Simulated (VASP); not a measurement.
The system is TePd.

```
Pd Te
1.0
     4.03477    0.00000    0.00000
    -2.01739    3.49422    0.00000
     0.00000    0.00000    3.93774
Pd Te
1 1
Direct
  0.00000 0.00000 0.00000
  0.66667 0.33333 0.50000
```

Measurements of this composition are mostly on another form, of space group No. 194.

Base run:

```yaml
Program: VASP 6.6.1
Functional: LDA
Potentials_or_basis: VASP PAW LDA potentials, release 64 (Pd, Te)
Cutoff: 520 eV
k_mesh: 5 × 5 × 5
Occupations: gaussian, width 0.05 eV
Spin: collinear spin, ferromagnetic start
Starting_moments: "[0.5, 0.0] μB"
Hubbard_terms: Pd d U = 6 eV
```

Its results: pressure -17.2 GPa.

Task: The run is repeated on the same cell with these changes: further incar settings from ALGO = Normal; EDIFF = 1e-06; NBANDS = 19 to ALGO = Normal; EDIFF = 1e-06; fixed moment from none to 3 μB. What comes out?

Result: Pressure -6.9 GPa; site moments Pd +1.43; Te +0.81 μB.

Caveats: the U is typed as a test and isn't derived for this compound; the moment is held away from its start (some runs); the total moment is fixed, so each spin has its own Fermi level (some runs).

Time and hardware: of two timed runs behind this (LDA+U single point; inputs of 2 atoms), the shorter took 28 s of wall time and the longer 63 s, on one MPI rank of Intel Xeon Platinum 8375C (Ice Lake). Launch command: `mpirun -np 1 vasp_std > vasp.out`. The hosts were shared with other jobs, which can slow a run.
